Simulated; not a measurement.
# Rb2S: the cost of one run

Program: an electronic-structure code. Level of theory: DFT PBE, scalar-relativistic, plane waves, PAW. These are calculated values, not measurements.

2 further runs of the same task are left out: 1 that didn't finish, 1 set aside as unsound or not needed.

## Step 1: The starting structure

It takes space group Fm-3m (No. 225, cubic). The conventional cell has a = 7.832 Å, b = 7.832 Å, c = 7.832 Å, α = 90.00°, β = 90.00°, γ = 90.00°. Rb (site symmetry -43m) has 4 S at 3.39 Å as nearest neighbours. S (site symmetry m-3m) is surrounded by 8 Rb at 3.39 Å.

Structure file:

```
Rb S
1.0
     0.00000    3.91618    3.91618
     3.91618    0.00000    3.91618
     3.91618    3.91618    0.00000
Rb S
2 1
Cartesian
  1.9581 1.9581 1.9581
  5.8743 5.8743 5.8743
  0.0000 0.0000 0.0000
```

It is the result of an earlier relaxation at this level (volume 40.04 Å³/atom; gap on the mesh: 1.96 eV).

## Step 2: Point at V/V0 = 0.97

The input, input.yaml:

```yaml
crystal:
  lattice:
    - [0.0, 3.8766227674, 3.8766227674]
    - [3.8766227674, 0.0, 3.8766227674]
    - [3.8766227674, 3.8766227674, 0.0]
  atoms:
    - { symbol: Rb, position: [0.25, 0.25, 0.25] }
    - { symbol: Rb, position: [0.75, 0.75, 0.75] }
    - { symbol: S, position: [0.0, 0.0, 0.0] }
basis:
  ecutwfc: 420
kpoints:
  mp_grid: { grid: [6, 6, 6] }
hamiltonian:
  xc: pbe
scf:
  occupations: { method: gaussian, width: 0.02 }
output:
  forces: true
  stress: true
  eigenvalues: true
```

On the command line:

```console
> dft run input.yaml --threads 1 --pin off --max-ram 2560MiB --backend cpu --events-out ev --progress --plain --runs-dir out
```

Q: Estimate wall time and peak memory on 1 thread of Intel Xeon Platinum 8488C (Sapphire Rapids), shared host.

About 2.4 s, with a peak of 0.48 GiB.
